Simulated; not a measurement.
An input:

```yaml
crystal:
  lattice:
    - [-1.5921723362, 1.5921723362, 1.5921723362]
    - [1.5921723362, -1.5921723362, 1.5921723362]
    - [1.5921723362, 1.5921723362, -1.5921723362]
  atoms:
    - { symbol: W, position: [0.0, 0.0, 0.0] }
hamiltonian:
  xc: pbe
  pseudopotentials:
    kind: paw
    paw:
      W: "pseudopotentials/W.paw"
basis:
  ecutwfc: 420
  fft_grid_basis: typed
kpoints:
  mp_grid: { grid: [5, 5, 5], shift: [0, 0, 0] }
magnetization:
  spin_polarized: false
scf:
  occupations: { method: fermi_dirac, width: 0.1 }
  lower_state_search: "off"
output:
  stress: true
```

and its output:

```
Engine: dft, x86_64-unknown-linux-gnu
Pseudopotentials: kind: paw
Pseudopotential: W, paw, valence charge 14, recommended cutoff 420 eV (normal) 
Functional definition: PBE
  parameter kappa = 0.804
  parameter beta = 0.06672455060314922
  exchange = pbe_x(kappa = kappa, mu = beta*pi^2/3)
  correlation = pbe_c(beta = beta)
Crystal: 1 atoms, lattice volume = 16.145 Å³
Basis set: ecut = 420 eV, 321 PW (Γ)
Bands: 11, of which v1, the nominal top of the filled ones, is band 7 counted from 1 (6 counted from 0)
Symmetry: 48 space group operations
Space group: Im-3m (ITA 229), of the structure as read, at distance tolerance 2.5e-5 Å
k-points: 10 of 125
Non-local potential: W, projectors of the file, l = 0: 3, l = 1: 2, l = 2: 2, l = 3: 1
PAW form: soft (Blöchl's): semilocal exchange-correlation on the pseudo side does not see the compensation charge
PAW one-centre angular grid: W, 590 points (default); XC on 64 Gauss nodes
Initial density: superposition of atomic densities (neutral atoms: chi_scale 0, normalization atom), corrected by the library's trained network
Initial wavefunctions: pseudopotential atomic-orbital guess
Functional: x = pbe(κ = 0.804, μ = 0.2195149727645171), c = pbe(β = 0.06672455060314922)
SCF iter   1: F=—  HF=-10384.876151 eV  |F-HF|=—  |Δ(HF+E_count)|=         —  Δρ=1.83e-3  dr2=2.16e-4  ethr=1.77e-3  ⟨swp⟩=5.0  Hψ=598  notcnv=0
SCF iter   2: F=—  HF=-10384.875854 eV  |F-HF|=—  |Δ(HF+E_count)|=   2.97e-4  Δρ=9.62e-4  dr2=4.44e-5  ethr=1.54e-6  ⟨swp⟩=2.0  Hψ=232  notcnv=0
SCF iter   3: F=—  HF=-10384.875873 eV  |F-HF|=—  |Δ(HF+E_count)|=   1.82e-5  Δρ=1.41e-4  dr2=2.26e-6  ethr=3.17e-7  ⟨swp⟩=2.0  Hψ=180  notcnv=0
iter 4 did not close the SCF: its close was put off for the readings that it lacked (scf_convergence_deferred on its scf_iter line)
SCF iter   4: F=-10384.875872 eV  HF=-10384.875872 eV  |F-HF|=1.20e-8  |Δ(HF+E_count)|=   3.49e-7  Δρ=3.76e-5  dr2=7.55e-8  ethr=1.61e-8  ⟨swp⟩=3.0  Hψ=172  notcnv=0
iter 5 did not close the SCF: its close was put off for the readings that it lacked (scf_convergence_deferred on its scf_iter line)
SCF iter   5: F=-10384.875872 eV  HF=-10384.875872 eV  |F-HF|=1.48e-8  |Δ(HF+E_count)|=   1.46e-8  Δρ=1.59e-5  dr2=1.96e-8  ethr=5.40e-10  ⟨swp⟩=2.0  Hψ=180  notcnv=0
SCF iter   6: F=-10384.875872 eV  HF=-10384.875872 eV  |F-HF|=1.69e-9  |Δ(HF+E_count)|=   8.08e-9  Δρ=5.42e-6  dr2=2.24e-9  ethr=1.40e-10  ⟨swp⟩=1.1  Hψ=330  notcnv=0
SCF 1 converged in 6 iterations: F = -10384.875872 eV  dr2 = 2.24e-9
SCF converged after 6 iterations
Free energy (F): -10384.875872 eV
Harris-Foulkes:  -10384.875872 eV  (|F-HF|=1.69e-9)
Internal energy: -10384.868933 eV  (E = F + TS)
E sigma→0 (E₀):  -10384.872402 eV
Entropy (-TS):   -0.006940 eV (-6.940 meV/atom)
Fermi energy:    21.869863 eV
--- Per-component energies (eV) ---
  E_band       = -87.997492
  E_kinetic    = 449.308764
  E_local      = -610.783897  (includes V_loc(G=0)·N_el)
  E_nonlocal   = 0.126595
  E_hartree    = 218.391228
  E_xc         = -266.823244
  E_vxc        = -238.630039  (∫ρ·V_xc dr)
  E_paw        = -8562.335824  (= ΣΔE_a)
  E_vpaw       = -124.800196  (= ΣTr[D̂ρ^β])
  E_aug_tail   = -0.000063  (compensation charges beyond the density's cutoff)
  E_ewald      = -1612.752492
  E_smearing   = -0.006940  (= −TS)
  E_closure    = 0.000000  (closes the sum)
  Σ components = -10384.875872   (vs F -10384.875872, Δ=0.00e0)
--- Stress (GPa, compression-positive) ---
       -0.477916      -0.000000       0.000000
       -0.000000      -0.477916      -0.000000
       -0.000000       0.000000      -0.477916
  P = ⅓ Tr σ = -0.4779 GPa (-4.779 kbar)
```

Command:

```sh
dft run input.yaml --threads 1 --pin off --max-ram 3584MiB --backend cpu --events-out ev --progress --plain --runs-dir out
```

On 1 thread of Intel(R) Xeon(R) Platinum 8259CL CPU @ 2.50GHz (Skylake/Cascade Lake) (shared host) this took about 0.5 s of wall time and 0.5 s of CPU time.
